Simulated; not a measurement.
Level of theory: DFT PBE, scalar-relativistic, plane waves, PAW. Settings: cutoff 420 eV, Γ-centred meshes spaced at most about 0.3 Å⁻¹, and about 0.25 Å⁻¹ or finer for metals (2π included), Gaussian smearing. No spin polarisation.

These are static total energies at zero pressure.

Problem. Order these relaxed structures of AlIn7 by energy, lowest first, with the energy over the lowest of them.
A.

```xyz
8
Lattice="-3.7613 3.7613 3.7613 3.7613 -3.7613 3.7613 3.7613 3.7613 -3.7613" Properties=species:S:1:pos:R:3 pbc="T T T"
Al    0.0000    0.0000    0.0000
In    1.8806   -1.8806    1.8806
In    0.0000    0.0000    3.7613
In   -1.8806    1.8806    1.8806
In    0.0000    3.7613    0.0000
In    1.8806    1.8806   -1.8806
In    1.8806    1.8806    1.8806
In    3.7613    0.0000    0.0000
```

B.

```xyz
16
Lattice="3.2238 0.0000 0.0000 0.0000 3.2238 0.0000 0.0000 0.0000 40.2336" Properties=species:S:1:pos:R:3 pbc="T T T"
Al    0.0000    1.6119   39.4157
Al    1.6119    0.0000    0.8179
In    0.0000    1.6119   29.3366
In    1.6119    0.0000   31.9591
In    0.0000    1.6119   24.0759
In    1.6119    0.0000   21.4356
In    1.6119    0.0000   10.8971
In    0.0000    1.6119   13.5240
In    1.6119    0.0000   16.1577
In    0.0000    1.6119   18.7980
In    1.6119    0.0000    5.6199
In    0.0000    1.6119    2.9698
In    0.0000    1.6119    8.2745
In    1.6119    0.0000   26.7096
In    0.0000    1.6119   34.6138
In    1.6119    0.0000   37.2638
```

C.

```xyz
8
Lattice="0.0000 4.7194 4.7194 4.7194 0.0000 4.7194 4.7194 4.7194 0.0000" Properties=species:S:1:pos:R:3 pbc="T T T"
Al    4.7194    4.7194    4.7194
In    0.0000    2.3597    2.3597
In    4.7194    2.3597    2.3597
In    2.3597    0.0000    2.3597
In    2.3597    4.7194    2.3597
In    2.3597    2.3597    0.0000
In    2.3597    2.3597    4.7194
In    0.0000    0.0000    0.0000
```

D.

```xyz
8
Lattice="3.3281 0.0000 0.0000 -1.6641 2.8823 0.0000 0.0000 0.0000 22.0460" Properties=species:S:1:pos:R:3 pbc="T T T"
Al    0.0000    0.0000    0.0000
In    0.0000    1.9215   19.5982
In    0.0000    0.0000   16.7409
In    0.0000    1.9215    2.4478
In    0.0000    0.0000    5.3052
In    0.0000    1.9215   13.8735
In    0.0000    0.0000   11.0230
In    0.0000    1.9215    8.1725
```

Solution. B (0 meV/atom), D (27 meV/atom), C (38 meV/atom), A (54 meV/atom). Forms: B P4/nmm; D P-6m2; C Fm-3m; A Im-3m. Counting all near atoms (those within 1.25 times the shortest distance at each site; a plus sign parts nearer from farther groups; a slash parts the counts of unlike sites): B has Al 4+8, In 12/13; D has Al 12, In 12; C has Al 12, In 12; A has Al 8+6, In 8+6. All come from invented guesses. Even the lowest of the cells shown lies +0.03 eV/atom against the elements.

For metals, differences of a few meV/atom aren't resolved. Cells relaxed within their symmetry can be saddle points. Some types were kept out of the candidates beforehand, so the set may lack a known form.
